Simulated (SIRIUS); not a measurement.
Wanted: the native input for a SIRIUS 7.10.0 run.

| Item | Value |
| --- | --- |
| Task | single point |
| Functional | PBE |
| Potentials or basis | GBRV 1.5 PBE (ultrasoft) |
| Cutoff | 557 eV |
| Density cutoff | 5442 eV |
| k mesh | 9 × 9 × 9 |
| Occupations | fermi-dirac, width 0.05 eV |
| Spin | no spin polarisation |
| Libxc names | ["XC_GGA_X_PBE", "XC_GGA_C_PBE"] |
| Energy tol | 1e-08 Ha |
| Density tol | 1e-06 |
| Mixer | anderson |
| Mixing beta | 0.7 |
| Max scf | 100 |

The system is PtS.

```
Pt S
1.0
     0.00000    2.66755    2.66755
     2.66755    0.00000    2.66755
     2.66755    2.66755    0.00000
Pt S
1 1
Direct
  0.50000 0.50000 0.50000
  0.00000 0.00000 0.00000
```

The cell comes from a database or a generator and needn't be the stable form of this composition.

These files were run (other wordings do the same):

sirius.json

```json
{
  "control": {
    "processing_unit": "cpu",
    "verbosity": 2,
    "num_bands_to_print": 19,
    "print_forces": true,
    "print_stress": true
  },
  "parameters": {
    "electronic_structure_method": "pseudopotential",
    "xc_functionals": ["XC_GGA_X_PBE", "XC_GGA_C_PBE"],
    "gk_cutoff": 6.4,
    "pw_cutoff": 20.0,
    "ngridk": [9, 9, 9],
    "shiftk": [0, 0, 0],
    "smearing": "fermi_dirac",
    "smearing_width": 0.0018374661,
    "num_bands": 19,
    "num_mag_dims": 0,
    "num_dft_iter": 100,
    "energy_tol": 1e-08,
    "density_tol": 1e-06
  },
  "iterative_solver": {
    "type": "davidson",
    "min_tolerance": 1e-09,
    "tolerance_scale": [0.1, 0.25]
  },
  "mixer": {
    "type": "anderson",
    "beta": 0.7,
    "max_history": 8
  },
  "settings": {
    "tol_ne": 1e-10
  },
  "unit_cell": {
    "lattice_vectors": [
      [0.0, 5.040939263896, 5.040939263896],
      [5.040939263896, 0.0, 5.040939263896],
      [5.040939263896, 5.040939263896, 0.0]
    ],
    "atom_coordinate_units": "lattice",
    "atom_types": ["Pt", "S"],
    "atom_files": {
      "Pt": "Pt.json",
      "S": "S.json"
    },
    "atoms": {
      "Pt": [
        [0.5, 0.5, 0.5]
      ],
      "S": [
        [0.0, 0.0, 0.0]
      ]
    }
  }
}
```

Potentials or basis: GBRV 1.5 PBE (ultrasoft).

Run with:

```bash
$ upf_to_json pt_pbe_v1.4.uspp.F.UPF
$ upf_to_json s_pbe_v1.4.uspp.F.UPF
$ OMP_NUM_THREADS=1 sirius.scf --input=sirius.json --output=out.json --task=0
```

It gave:

| Quantity | Value |
| --- | --- |
| Pressure | -16.7 GPa |
| Band gap on the k mesh | none (metal or under the smearing width) |

Wall time 24 s on 1 thread of Arm Neoverse V1, with other jobs on the host, peak memory 0.36 GiB.
